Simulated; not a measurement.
A relaxed cell of In2GaN3 is given with its symmetry left out. The cell was found from a structure generator's guess, not taken from experiment.

Computed with DFT PBE, scalar-relativistic, plane waves, PAW. Cutoff 420 eV, Γ-centred mesh, Gaussian smearing, no spin polarisation.

```xyz
6
Lattice="-1.7195 1.7195 7.3743 1.7195 -1.7195 7.3743 1.7195 1.7195 -7.3743" Properties=species:S:1:pos:R:3 pbc="T T T"
In    0.0000    0.0000    9.7441
In    0.0000    0.0000    5.0045
Ga    0.0000    0.0000    0.0000
N     0.0000    1.7195    3.6872
N     1.7195    0.0000    6.3307
N     1.7195    0.0000    1.0436
```

The zero of energy is the elements' standard structures at the same level (N₂ as a molecule); no fitted shifts are applied.

Task: What space group does it have?

Result: I-4m2 (No. 119), with In and Ga ordered on zinc blende sites. Conventional cell: a = 3.439 Å, c = 14.749 Å. Around In lie 4 N at 2.17 Å; Ga has 4 N at 2.01 Å; N on a site of symmetry -4m2 has 4 In at 2.17 Å; N on a site of symmetry 2mm has 2 Ga at 2.01 Å and 2 In at 2.17 Å.

Task: How far does it lie from the elements in energy?

Result: −0.02 eV/atom. The formation energy is too near zero to say whether this cell lies below the elements.

Task: Is it a metal?

Result: There is no gap on the 16×16×16 mesh, but valence and conduction bands meet within 0.015 eV, so at this level it has a zero gap rather than a metal's Fermi surface.

The last run used a 16×16×16 mesh for its 6-atom cell and Gaussian smearing of 0.10 eV. The zero gap may come from the functional, which often closes small gaps. Symmetry constrained the relaxation, so the result can be a saddle point.

Wall time of the runs with 6 atoms in the input, where recorded: PBE single point (3 runs), 6.8 to 52 s each; PBE cell relaxation (2 runs), 55 s to 4.3 min each. They ran on one thread of Arm Neoverse V2. Launch command: `dft run input.yaml --threads 1 --pin off --max-ram 2560MiB --backend cpu --events-out ev --progress --plain --runs-dir out`. This isn't a like-for-like benchmark. The hosts were shared, and the program was a development build.
